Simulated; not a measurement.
**Calculated ³⁹K NMR of the central transition for K2CdH4Se2O10**

Cell: a COD entry, ions relaxed with PBE at fixed cell.

```cif
data_K2CdH4Se2O10
_symmetry_space_group_name_H-M 'P-1'
_symmetry_Int_Tables_number 2
_cell_length_a 6.6250
_cell_length_b 7.5420
_cell_length_c 11.3490
_cell_angle_alpha 72.170
_cell_angle_beta 74.550
_cell_angle_gamma 70.130
loop_
_atom_site_label
_atom_site_type_symbol
_atom_site_symmetry_multiplicity
_atom_site_Wyckoff_symbol
_atom_site_fract_x
_atom_site_fract_y
_atom_site_fract_z
K1 K 2 i 0.1938 0.2500 0.5970
K3 K 2 i 0.2691 0.7362 0.9259
Cd Cd 2 i 0.2485 0.0296 0.2520
H7 H 2 i 0.3658 0.3352 0.2914
H9 H 2 i 0.3525 0.6889 0.1953
H11 H 2 i 0.3106 0.6277 0.3410
H13 H 2 i 0.1757 0.4271 0.2086
Se15 Se 2 i 0.2636 0.7677 0.5772
Se17 Se 2 i 0.2583 0.2362 0.9142
O19 O 2 i 0.1847 0.0878 0.0513
O21 O 2 i 0.3728 0.0983 0.8090
O23 O 2 i 0.3094 0.3199 0.2230
O25 O 2 i 0.1260 0.6457 0.5479
O27 O 2 i 0.2393 0.7177 0.2709
O29 O 2 i 0.5052 0.6257 0.6124
O31 O 2 i 0.0364 0.4021 0.8715
O33 O 2 i 0.4362 0.3404 0.9245
O35 O 2 i 0.3130 0.9483 0.4537
O37 O 2 i 0.1267 0.8713 0.6980
```

One atom of each set is listed.

All values are calculated (DFT, r2SCAN, plane waves and PAW, scalar-relativistic, 500 eV cutoff, Γ-centred 4×4×2 k-points, Fermi–Dirac smearing 0.02 eV), not measured.

³⁹K has I = 3/2 and Q = 60.30 mb (Pyykkö 2018); at 23.5 T its Larmor frequency is ν₀ = 46.7 MHz. Only the quadrupole interaction is simulated: positions count from each site's isotropic chemical shift, and J coupling is left out, as are shift anisotropy and dipolar coupling, which fast spinning averages.

(1) What does the ³⁹K spectrum (fast magic-angle spinning) show for each site?

Answers

(1) 

```
site                             first shell  C_Q (MHz)     η  P_Q (MHz)  δ_QIS (ppm)  breadth (kHz)
  K1                      9 O at 2.72–3.43 Å     -0.931  0.80       1.03        -12.0           1.28
  K3  8 O at 2.73–3.20 Å; also 1 O at 3.63 Å      -1.62  0.83       1.80        -37.1           3.92
```

δ_QIS = −(ν_Q²/30ν₀²)[I(I+1) − 3/4](1 + η²/3) × 10⁶ ppm with ν_Q = 3|C_Q|/[2I(2I−1)]; it falls as 1/B₀² in ppm, and the breadth as 1/B₀ in kHz.

The largest force is 0.8 eV/Å, so the atoms aren't at the calculated equilibrium and relaxing them would move these values. The entry's hydrogen positions were far off; the other atoms hardly move on relaxation.

The run took 59 s of wall time (3.7 min of CPU time) and 4.2 GiB at its peak, on 4 threads of Intel Xeon Platinum 8488C (Sapphire Rapids) (x86_64; 32 cores open to the job, memory cap 8.0 GiB, no GPU), a shared host with a load of 0.4 a core.
